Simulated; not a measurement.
# Li2CdSnSe4: a short molecular-dynamics run

A trajectory of Li2CdSnSe4, a partly substituted structure with 16 atoms that was not relaxed first: 40 steps of 1 fs under a Langevin thermostat at 300 K.

Method: DFT PBE, plane waves, PAW, scalar-relativistic, no spin polarisation.

**1. The structure to begin with**

The cell holds 16 atoms (Cd2Li4Se8Sn2): a = 8.213 Å, b = 7.242 Å, c = 6.876 Å, α = 89.83°, β = 89.34°, γ = 90.93°.

Coordinates:

```
Sn Cd Se Li
1.0
     8.21231   -0.06703    0.04827
    -0.05872    7.24158    0.01098
     0.03937    0.01022    6.87625
Sn Cd Se Li
2 2 8 4
Direct
  0.49950 0.18463 0.80308
  0.01422 0.84175 0.36475
  0.50926 0.83339 0.34634
  0.00221 0.17789 0.81573
  0.51366 0.17173 0.15165
  0.99628 0.82526 0.68433
  0.48858 0.84215 0.67443
  0.01588 0.14417 0.19600
  0.26917 0.30983 0.69594
  0.24028 0.66975 0.19513
  0.74781 0.29925 0.65679
  0.74830 0.65829 0.17358
  0.23064 0.32545 0.31313
  0.22314 0.63452 0.78333
  0.75653 0.34348 0.27691
  0.75994 0.66601 0.79534
```

**2. Dynamics**

File input.yaml:

```yaml
crystal:
  lattice:
    - [8.212313, -0.067033, 0.048266]
    - [-0.058716, 7.241584, 0.010981]
    - [0.039366, 0.010225, 6.876249]
  atoms:
    - { symbol: Sn, position: [0.499497, 0.184633, 0.803079] }
    - { symbol: Sn, position: [0.014218, 0.841752, 0.364752] }
    - { symbol: Cd, position: [0.509265, 0.833393, 0.346344] }
    - { symbol: Cd, position: [0.002211, 0.177892, 0.815725] }
    - { symbol: Se, position: [0.513662, 0.171729, 0.15165] }
    - { symbol: Se, position: [0.996284, 0.825259, 0.684331] }
    - { symbol: Se, position: [0.488576, 0.842146, 0.674426] }
    - { symbol: Se, position: [0.015876, 0.144171, 0.195999] }
    - { symbol: Se, position: [0.269175, 0.309827, 0.695943] }
    - { symbol: Se, position: [0.240279, 0.669752, 0.195129] }
    - { symbol: Se, position: [0.747805, 0.299246, 0.656789] }
    - { symbol: Se, position: [0.748297, 0.658287, 0.173584] }
    - { symbol: Li, position: [0.23064, 0.325446, 0.31313] }
    - { symbol: Li, position: [0.223141, 0.634516, 0.783331] }
    - { symbol: Li, position: [0.756535, 0.343476, 0.276905] }
    - { symbol: Li, position: [0.759942, 0.666013, 0.795337] }
kpoints:
  mp_grid: { grid: [2, 2, 2] }
magnetization:
  spin_polarized: false
scf:
  occupations: { method: cold, width: 0.15 }
hamiltonian:
  pseudopotentials: { kind: paw }
  xc: pbe
basis:
  ecutwfc: 420
md:
  timestep: 1.0
  n_steps: 40
  ensemble: nvt_langevin
  temperature: 300.0
  initial_velocities: maxwell_boltzmann
  seed: 405956
```

Command:

```
dft run input.yaml --threads 2 --pin off --max-ram 2560MiB --backend cpu --events-out ev --progress --plain --runs-dir out
```

The program printed:

```text
Warning: md: disabling space-group detection — thermal motion breaks the input geometry's symmetry, so no spatial operation reduces the k-mesh or symmetrises the density; time reversal is kept, so that k and −k are solved as one point where they differ and the mesh holds both, and exact exchange and, on two spinor components, a DFT+U term hold to it where the run has them: on two components no moment then forms, and a state that bears one, which a typed moment (crystal.atoms[].spin; refused beside efield: under a hybrid functional) reaches, can lie lower, under hf by electronvolts; crystal.symmetry.detect: false (a key that needs symmetry detection or time reversal refuses this as the deck is read) with time_reversal: false beside it drops time reversal too
Warning: RAYON_NUM_THREADS=2 ignored (pool sized by the plan → 2); use --threads N
Engine: dft, x86_64-unknown-linux-gnu
Pseudopotentials: kind: paw
Pseudopotential: Sn, paw, valence charge 14, recommended cutoff 420 eV (normal), Sn.paw
Pseudopotential: Cd, paw, valence charge 20, recommended cutoff 420 eV (normal), Cd.paw
Pseudopotential: Se, paw, valence charge 16, recommended cutoff 420 eV (normal), Se.paw
Pseudopotential: Li, paw, valence charge 3, recommended cutoff 420 eV (normal), Li.paw
Functional definition: PBE
  parameter kappa = 0.804
  parameter beta = 0.06672455060314922
  exchange = pbe_x(kappa = kappa, mu = beta*pi^2/3)
  correlation = pbe_c(beta = beta)
Crystal: 16 atoms, lattice volume = 408.890 Å³
Basis set: ecut = 420 eV, 7997 PW (Γ), exchange–correlation on 120×100×96 points (8 copies of the dense FFT grid, shifted against one another)
Bands: 125, of which v1, the nominal top of the filled ones, is band 104 counted from 1 (103 counted from 0)
Symmetry: 1 space group operations
k-points: 8
Non-local potential: Sn, projectors of the file, l = 0: 2, l = 1: 2, l = 2: 2, l = 3: 2
Non-local potential: Cd, projectors of the file, l = 0: 3, l = 1: 2, l = 2: 2, l = 3: 1
Non-local potential: Se, projectors of the file, l = 0: 2, l = 1: 2, l = 2: 3, l = 3: 1
Non-local potential: Li, projectors of the file, l = 0: 3, l = 1: 2, l = 2: 1
PAW form: soft (Blöchl's): semilocal exchange-correlation on the pseudo side does not see the compensation charge
PAW one-centre angular grid: Sn, 590 points (default); XC on 64 Gauss nodes
PAW one-centre angular grid: Cd, 590 points (default); XC on 64 Gauss nodes
PAW one-centre angular grid: Se, 590 points (default); XC on 64 Gauss nodes
PAW one-centre angular grid: Li, 110 points (default); XC on 64 Gauss nodes
Initial density: superposition of atomic densities (neutral atoms: chi_scale 0, normalization atom), corrected by the library's trained network
Initial wavefunctions: pseudopotential atomic-orbital guess
Functional: x = pbe(κ = 0.804, μ = 0.2195149727645171), c = pbe(β = 0.06672455060314922)
SCF iter   1: F=—  HF=-73137.760412 eV  |F-HF|=—  |Δ(HF+E_count)|=         —  Δρ=8.98e-4  dr2=5.76e-3  ethr=1.77e-3  ⟨swp⟩=7.8  Hψ=4089  notcnv=0  defer=4
preconditioner: auto → Resta (q_TF=auto, 2.438 Å⁻¹)  ε∞=3.5  [insulator: Δε(μ)=1.140 eV  Ē_g=10.678 eV  σ=0.150 eV  W_gap=1.00  n_scr=90 (ndim 8)  ℏωp=16.8 eV  f_vac=0.141  D(μ)=0.00/eV (n_scr^D=0)  ε∞_Penn≈3.5]
SCF iter   2: F=—  HF=-73137.762127 eV  |F-HF|=—  |Δ(HF+E_count)|=   1.72e-3  S|Δr|=   1.60e-6  Δρ=4.69e-4  dr2=1.25e-3  ethr=2.77e-6  ⟨swp⟩=2.1  Hψ=1761  notcnv=0  defer=4
SCF iter   3: F=—  HF=-73137.762523 eV  |F-HF|=—  |Δ(HF+E_count)|=   3.96e-4  S|Δr|=   1.10e-6  Δρ=1.90e-4  dr2=2.23e-4  ethr=6.00e-7  ⟨swp⟩=2.0  Hψ=1296  notcnv=0  defer=4
SCF iter   4: F=—  HF=-73137.762648 eV  |F-HF|=—  |Δ(HF+E_count)|=   1.25e-4  S|Δr|=   6.02e-7  Δρ=5.86e-5  dr2=2.65e-5  ethr=1.07e-7  ⟨swp⟩=2.0  Hψ=1201  notcnv=0  defer=4
SCF iter   5: F=—  HF=-73137.762681 eV  |F-HF|=—  |Δ(HF+E_count)|=   3.28e-5  S|Δr|=   9.89e-8  Δρ=2.35e-5  dr2=3.51e-6  ethr=1.28e-8  ⟨swp⟩=2.0  Hψ=1488  notcnv=0  defer=4
SCF iter   6: F=—  HF=-73137.762522 eV  |F-HF|=—  |Δ(HF+E_count)|=   1.59e-4  S|Δr|=   3.13e-8  Δρ=8.85e-6  dr2=5.39e-7  ethr=1.69e-9  ⟨swp⟩=2.0  Hψ=1488  notcnv=0  defer=4
SCF iter   7: F=—  HF=-73137.762522 eV  |F-HF|=—  |Δ(HF+E_count)|=   5.31e-7  S|Δr|=   1.39e-8  Δρ=3.37e-6  dr2=7.88e-8  ethr=2.59e-10  ⟨swp⟩=2.0  Hψ=1632  notcnv=0  defer=4
SCF iter   8: F=-73137.762522 eV  HF=-73137.762522 eV  |F-HF|=6.08e-9  |Δ(HF+E_count)|=   7.65e-8  S|Δr|=   4.34e-9  Δρ=1.39e-6  dr2=1.07e-8  ethr=7.69e-12  ⟨swp⟩=5.0  Hψ=3635  notcnv=0
SCF 1 converged in 8 iterations: F = -73137.762522 eV  dr2 = 1.07e-8
md step     0: t =     0.00 fs  T =   281.3 K  F+E_penalty+E_count = -73137.76252380 eV  E_kin = 0.581670 eV  (8 SCF iters)
Initial density: handed on by an earlier stage of this run
Initial wavefunctions: those handed on with the density
iter 1 solved again at ethr=2.87e-7 eV; its pass at ethr=3.10e-3 eV (dr2=5.97e-4 eV) is discarded
SCF iter   1: F=—  HF=-73137.773386 eV  |F-HF|=—  |Δ(HF+E_count)|=         —  Δρ=3.86e-4  dr2=5.75e-4  ethr=2.87e-7  ⟨swp⟩=3.0  Hψ=4081  notcnv=0
preconditioner: auto → Resta (q_TF=auto, 2.438 Å⁻¹)  ε∞=3.5  [insulator: Δε(μ)=1.112 eV  Ē_g=10.678 eV  σ=0.150 eV  W_gap=1.00  n_scr=90 (ndim 8)  ℏωp=16.8 eV  f_vac=0.141  D(μ)=0.00/eV (n_scr^D=0)  ε∞_Penn≈3.5]
SCF iter   2: F=—  HF=-73137.773333 eV  |F-HF|=—  |Δ(HF+E_count)|=   5.32e-5  S|Δr|=   3.51e-8  Δρ=1.84e-4  dr2=1.20e-4  ethr=2.76e-7  ⟨swp⟩=2.0  Hψ=1268  notcnv=0
SCF iter   3: F=—  HF=-73137.773318 eV  |F-HF|=—  |Δ(HF+E_count)|=   1.50e-5  S|Δr|=   6.31e-8  Δρ=3.82e-5  dr2=7.30e-6  ethr=5.79e-8  ⟨swp⟩=2.0  Hψ=1424  notcnv=0
SCF iter   4: F=—  HF=-73137.773145 eV  |F-HF|=—  |Δ(HF+E_count)|=   1.73e-4  S|Δr|=   6.97e-9  Δρ=1.19e-5  dr2=9.18e-7  ethr=3.51e-9  ⟨swp⟩=2.0  Hψ=1648  notcnv=0
SCF iter   5: F=—  HF=-73137.773145 eV  |F-HF|=—  |Δ(HF+E_count)|=   1.43e-7  S|Δr|=   6.61e-9  Δρ=4.91e-6  dr2=9.10e-8  ethr=4.42e-10  ⟨swp⟩=2.0  Hψ=1678  notcnv=0
SCF iter   6: F=-73137.773145 eV  HF=-73137.773145 eV  |F-HF|=1.64e-9  |Δ(HF+E_count)|=   8.49e-8  S|Δr|=  7.54e-10  Δρ=1.68e-6  dr2=1.24e-8  ethr=7.69e-12  ⟨swp⟩=5.0  Hψ=3401  notcnv=0
SCF 2 converged in 6 iterations: F = -73137.773145 eV  dr2 = 1.24e-8
md step     1: t =     1.00 fs  T =   274.1 K  F+E_penalty+E_count = -73137.77314608 eV  E_kin = 0.566786 eV  (6 SCF iters)
iter 1 solved again at ethr=2.78e-7 eV; its pass at ethr=3.10e-3 eV (dr2=5.78e-4 eV) is discarded
SCF iter   1: F=—  HF=-73137.804174 eV  |F-HF|=—  |Δ(HF+E_count)|=         —  Δρ=3.85e-4  dr2=5.66e-4  ethr=2.78e-7  ⟨swp⟩=3.0  Hψ=4297  notcnv=0
preconditioner: auto → Resta (q_TF=auto, 2.438 Å⁻¹)  ε∞=3.5  [insulator: Δε(μ)=1.113 eV  Ē_g=10.677 eV  σ=0.150 eV  W_gap=1.00  n_scr=90 (ndim 8)  ℏωp=16.8 eV  f_vac=0.141  D(μ)=0.00/eV (n_scr^D=0)  ε∞_Penn≈3.5]
SCF iter   2: F=—  HF=-73137.804112 eV  |F-HF|=—  |Δ(HF+E_count)|=   6.18e-5  S|Δr|=   8.10e-8  Δρ=1.81e-4  dr2=1.16e-4  ethr=2.72e-7  ⟨swp⟩=2.0  Hψ=1261  notcnv=0
SCF iter   3: F=—  HF=-73137.804086 eV  |F-HF|=—  |Δ(HF+E_count)|=   2.65e-5  S|Δr|=   9.47e-8  Δρ=3.73e-5  dr2=6.87e-6  ethr=5.59e-8  ⟨swp⟩=2.0  Hψ=1272  notcnv=0
SCF iter   4: F=—  HF=-73137.803900 eV  |F-HF|=—  |Δ(HF+E_count)|=   1.85e-4  S|Δr|=   1.06e-8  Δρ=1.18e-5  dr2=9.20e-7  ethr=3.30e-9  ⟨swp⟩=2.0  Hψ=1648  notcnv=0
SCF iter   5: F=—  HF=-73137.803900 eV  |F-HF|=—  |Δ(HF+E_count)|=   2.05e-7  S|Δr|=   7.58e-9  Δρ=4.74e-6  dr2=8.96e-8  ethr=4.43e-10  ⟨swp⟩=2.0  Hψ=1663  notcnv=0
SCF iter   6: F=-73137.803900 eV  HF=-73137.803900 eV  |F-HF|=2.84e-9  |Δ(HF+E_count)|=   8.43e-8  S|Δr|=  4.83e-10  Δρ=1.68e-6  dr2=1.25e-8  ethr=7.69e-12  ⟨swp⟩=5.0  Hψ=3319  notcnv=0
SCF 3 converged in 6 iterations: F = -73137.803900 eV  dr2 = 1.25e-8
md step     2: t =     2.00 fs  T =   288.8 K  F+E_penalty+E_count = -73137.80390167 eV  E_kin = 0.597346 eV  (6 SCF iters)
[... from here on, the SCF cycles and remarks between the steps are left out ...]
md step     3: t =     3.00 fs  T =   297.5 K  F+E_penalty+E_count = -73137.85102635 eV  E_kin = 0.615349 eV  (6 SCF iters)
md step     4: t =     4.00 fs  T =   308.1 K  F+E_penalty+E_count = -73137.91052040 eV  E_kin = 0.637213 eV  (6 SCF iters)
md step     5: t =     5.00 fs  T =   330.3 K  F+E_penalty+E_count = -73137.98380955 eV  E_kin = 0.683058 eV  (4 SCF iters)
md step     6: t =     6.00 fs  T =   382.9 K  F+E_penalty+E_count = -73138.07145457 eV  E_kin = 0.791854 eV  (4 SCF iters)
md step     7: t =     7.00 fs  T =   446.8 K  F+E_penalty+E_count = -73138.17432969 eV  E_kin = 0.924084 eV  (4 SCF iters)
md step     8: t =     8.00 fs  T =   507.4 K  F+E_penalty+E_count = -73138.28794032 eV  E_kin = 1.049303 eV  (4 SCF iters)
md step     9: t =     9.00 fs  T =   559.6 K  F+E_penalty+E_count = -73138.40739041 eV  E_kin = 1.157281 eV  (4 SCF iters)
md step    10: t =    10.00 fs  T =   615.0 K  F+E_penalty+E_count = -73138.53096762 eV  E_kin = 1.272015 eV  (7 SCF iters)
md step    11: t =    11.00 fs  T =   668.4 K  F+E_penalty+E_count = -73138.65725610 eV  E_kin = 1.382290 eV  (4 SCF iters)
md step    12: t =    12.00 fs  T =   714.4 K  F+E_penalty+E_count = -73138.78417826 eV  E_kin = 1.477473 eV  (4 SCF iters)
md step    13: t =    13.00 fs  T =   787.0 K  F+E_penalty+E_count = -73138.91075396 eV  E_kin = 1.627629 eV  (4 SCF iters)
md step    14: t =    14.00 fs  T =   830.4 K  F+E_penalty+E_count = -73139.03560076 eV  E_kin = 1.717322 eV  (4 SCF iters)
md step    15: t =    15.00 fs  T =   922.0 K  F+E_penalty+E_count = -73139.15872333 eV  E_kin = 1.906777 eV  (4 SCF iters)
md step    16: t =    16.00 fs  T =   934.5 K  F+E_penalty+E_count = -73139.27753071 eV  E_kin = 1.932706 eV  (4 SCF iters)
md step    17: t =    17.00 fs  T =   991.2 K  F+E_penalty+E_count = -73139.39050501 eV  E_kin = 2.049920 eV  (4 SCF iters)
md step    18: t =    18.00 fs  T =   997.7 K  F+E_penalty+E_count = -73139.49707268 eV  E_kin = 2.063370 eV  (4 SCF iters)
md step    19: t =    19.00 fs  T =  1024.3 K  F+E_penalty+E_count = -73139.59588653 eV  E_kin = 2.118424 eV  (4 SCF iters)
md step    20: t =    20.00 fs  T =  1033.5 K  F+E_penalty+E_count = -73139.68829283 eV  E_kin = 2.137476 eV  (7 SCF iters)
md step    21: t =    21.00 fs  T =  1081.4 K  F+E_penalty+E_count = -73139.77587465 eV  E_kin = 2.236505 eV  (4 SCF iters)
md step    22: t =    22.00 fs  T =  1139.8 K  F+E_penalty+E_count = -73139.85912179 eV  E_kin = 2.357235 eV  (4 SCF iters)
md step    23: t =    23.00 fs  T =  1131.4 K  F+E_penalty+E_count = -73139.93596801 eV  E_kin = 2.339925 eV  (4 SCF iters)
md step    24: t =    24.00 fs  T =  1132.9 K  F+E_penalty+E_count = -73140.00526946 eV  E_kin = 2.343096 eV  (4 SCF iters)
md step    25: t =    25.00 fs  T =  1150.7 K  F+E_penalty+E_count = -73140.06746467 eV  E_kin = 2.379884 eV  (4 SCF iters)
md step    26: t =    26.00 fs  T =  1163.3 K  F+E_penalty+E_count = -73140.12295291 eV  E_kin = 2.405883 eV  (4 SCF iters)
md step    27: t =    27.00 fs  T =  1120.4 K  F+E_penalty+E_count = -73140.17222096 eV  E_kin = 2.317149 eV  (4 SCF iters)
md step    28: t =    28.00 fs  T =  1115.9 K  F+E_penalty+E_count = -73140.21673516 eV  E_kin = 2.307874 eV  (4 SCF iters)
md step    29: t =    29.00 fs  T =  1124.3 K  F+E_penalty+E_count = -73140.25734412 eV  E_kin = 2.325155 eV  (4 SCF iters)
md step    30: t =    30.00 fs  T =  1110.4 K  F+E_penalty+E_count = -73140.29328074 eV  E_kin = 2.296436 eV  (7 SCF iters)
md step    31: t =    31.00 fs  T =  1108.1 K  F+E_penalty+E_count = -73140.32536296 eV  E_kin = 2.291676 eV  (4 SCF iters)
md step    32: t =    32.00 fs  T =  1140.5 K  F+E_penalty+E_count = -73140.35419854 eV  E_kin = 2.358827 eV  (4 SCF iters)
md step    33: t =    33.00 fs  T =  1164.2 K  F+E_penalty+E_count = -73140.37954925 eV  E_kin = 2.407703 eV  (4 SCF iters)
md step    34: t =    34.00 fs  T =  1165.0 K  F+E_penalty+E_count = -73140.40150809 eV  E_kin = 2.409497 eV  (4 SCF iters)
md step    35: t =    35.00 fs  T =  1153.2 K  F+E_penalty+E_count = -73140.42009374 eV  E_kin = 2.385002 eV  (4 SCF iters)
md step    36: t =    36.00 fs  T =  1131.6 K  F+E_penalty+E_count = -73140.43587921 eV  E_kin = 2.340396 eV  (4 SCF iters)
md step    37: t =    37.00 fs  T =  1132.2 K  F+E_penalty+E_count = -73140.44977312 eV  E_kin = 2.341650 eV  (4 SCF iters)
md step    38: t =    38.00 fs  T =  1155.4 K  F+E_penalty+E_count = -73140.46048538 eV  E_kin = 2.389591 eV  (4 SCF iters)
md step    39: t =    39.00 fs  T =  1136.2 K  F+E_penalty+E_count = -73140.46663096 eV  E_kin = 2.349759 eV  (4 SCF iters)
iter 1 solved again at ethr=1.21e-6 eV; its pass at ethr=3.10e-3 eV (dr2=2.51e-3 eV) is discarded
SCF iter   1: F=—  HF=-73140.469942 eV  |F-HF|=—  |Δ(HF+E_count)|=         —  Δρ=7.34e-4  dr2=2.51e-3  ethr=1.21e-6  ⟨swp⟩=2.1  Hψ=4891  notcnv=0
preconditioner: auto → Resta (q_TF=auto, 2.438 Å⁻¹)  ε∞=3.6  [insulator: Δε(μ)=1.092 eV  Ē_g=10.475 eV  σ=0.150 eV  W_gap=1.00  n_scr=90 (ndim 8)  ℏωp=16.8 eV  f_vac=0.130  D(μ)=-0.00/eV (n_scr^D=0)  ε∞_Penn≈3.6]
SCF iter   2: F=—  HF=-73140.469428 eV  |F-HF|=—  |Δ(HF+E_count)|=   5.14e-4  S|Δr|=   1.66e-8  Δρ=3.37e-4  dr2=4.66e-4  ethr=1.21e-6  ⟨swp⟩=2.0  Hψ=1363  notcnv=0
SCF iter   3: F=—  HF=-73140.469350 eV  |F-HF|=—  |Δ(HF+E_count)|=   7.75e-5  S|Δr|=   8.78e-8  Δρ=7.99e-5  dr2=3.48e-5  ethr=2.24e-7  ⟨swp⟩=2.0  Hψ=1269  notcnv=0
SCF iter   4: F=—  HF=-73140.469444 eV  |F-HF|=—  |Δ(HF+E_count)|=   9.42e-5  S|Δr|=   4.17e-9  Δρ=2.49e-5  dr2=4.20e-6  ethr=1.67e-8  ⟨swp⟩=2.0  Hψ=1720  notcnv=0
SCF iter   5: F=—  HF=-73140.469258 eV  |F-HF|=—  |Δ(HF+E_count)|=   1.86e-4  S|Δr|=   1.51e-8  Δρ=1.00e-5  dr2=4.95e-7  ethr=2.02e-9  ⟨swp⟩=2.1  Hψ=1731  notcnv=0
SCF iter   6: F=—  HF=-73140.469258 eV  |F-HF|=—  |Δ(HF+E_count)|=   3.28e-7  S|Δr|=   3.38e-9  Δρ=3.49e-6  dr2=6.08e-8  ethr=2.38e-10  ⟨swp⟩=2.0  Hψ=1432  notcnv=0
SCF iter   7: F=-73140.469258 eV  HF=-73140.469258 eV  |F-HF|=3.89e-9  |Δ(HF+E_count)|=   4.75e-8  S|Δr|=   2.53e-9  Δρ=1.05e-6  dr2=5.49e-9  ethr=7.69e-12  ⟨swp⟩=5.0  Hψ=3342  notcnv=0
SCF 41 converged in 7 iterations: F = -73140.469258 eV  dr2 = 5.49e-9
md step    40: t =    40.00 fs  T =  1097.3 K  F+E_penalty+E_count = -73140.46926044 eV  E_kin = 2.269296 eV  (7 SCF iters)
SCF converged after 7 iterations
Stability not checked: this state was not tested for a lower state beside it, because cold or Methfessel-Paxton smearing, or corrected tetrahedra, fill the levels in a way that the test cannot read (fill_not_monotonic; see scf.lower_state_search)
Free energy (F): -73140.469258 eV
F+E_penalty+E_count: -73140.469260 eV  (lagrangian_ev)
Harris-Foulkes:  -73140.469258 eV  (|F-HF|=3.89e-9)
Internal energy: -73140.469258 eV  (E = F + TS)
E sigma→0 (E₀):  -73140.469258 eV
Entropy (-TS):   0.000000 eV (0.000 meV/atom)
Fermi energy:    6.247411 eV
Step filling:    the computed levels leave a gap of 1.0924 eV = 7.3 smearing widths at the electron count; against every level under it full and every level over it empty, smearing changes F+E_penalty+E_count by +1.84e-7 meV and its σ→0 estimate by -1.24e-5 meV
--- Per-component energies (eV) ---
  E_band       = -4943.974776
  E_kinetic    = 2427.521744
  E_local      = -33327.884205  (includes V_loc(G=0)·N_el)
  E_nonlocal   = -4896.918788
  E_hartree    = 16214.813884
  E_xc         = -1996.706299
  E_vxc        = -1478.566665  (∫ρ·V_xc dr)
  E_paw        = -31819.552955  (= ΣΔE_a)
  E_vpaw       = -97.750436  (= ΣTr[D̂ρ^β])
  E_aug_tail   = -0.004646  (compensation charges beyond the density's cutoff)
  E_ewald      = -19741.737992
  E_smearing   = 0.000000  (= −TS)
  E_closure    = -0.000000  (closes the sum)
  E_count      = -0.000002  (occupations off the electron count; not in F)
  Σ components = -73140.469258   (vs F -73140.469258, Δ=0.00e0)
--- Forces (eV/Å), atoms counted from 1 ---
  atom   1  Sn    -0.87366558     0.40538941     0.24087643
  atom   2  Sn    -1.01035233     0.56833800     0.50077571
  atom   3  Cd    -0.02413578     0.22191173     0.45401585
  atom   4  Cd    -0.06301438    -0.98646217     1.17995472
  atom   5  Se     0.07785621     0.21197985     0.32151795
  atom   6  Se    -0.08185036    -0.75329301    -0.91682034
  atom   7  Se    -0.26663465    -1.00111814    -0.78587864
  atom   8  Se    -0.21552796     0.01113735     0.03614320
  atom   9  Se     1.68347796     0.93341233    -0.05482804
  atom  10  Se     0.28703835    -0.21969959    -0.45390377
  atom  11  Se    -0.67502521     1.23877568    -0.54344854
  atom  12  Se     0.74384772    -0.17416211     0.47656354
  atom  13  Li    -0.22351864    -0.42540995    -0.02982780
  atom  14  Li    -0.05698969    -0.07759224    -0.19346546
  atom  15  Li     0.26071285    -0.02352948    -0.04553210
  atom  16  Li     0.43779597     0.07031491    -0.18611847
  max |Σ_I F_I| component: 2.42e-5 eV/Å
--- MD trajectory: 40 steps, t = 0.0 → 40.0 fs ---
  final state: T = 1097.3 K   F+E_penalty+E_count = -73140.46926044 eV   E_kin = 2.269296 eV
```

Wall time 95 s (2 threads of AMD EPYC 9B45 (Zen 5), shared host); peak memory 1.3 GiB.

(Part 1 of 2 ends here.)
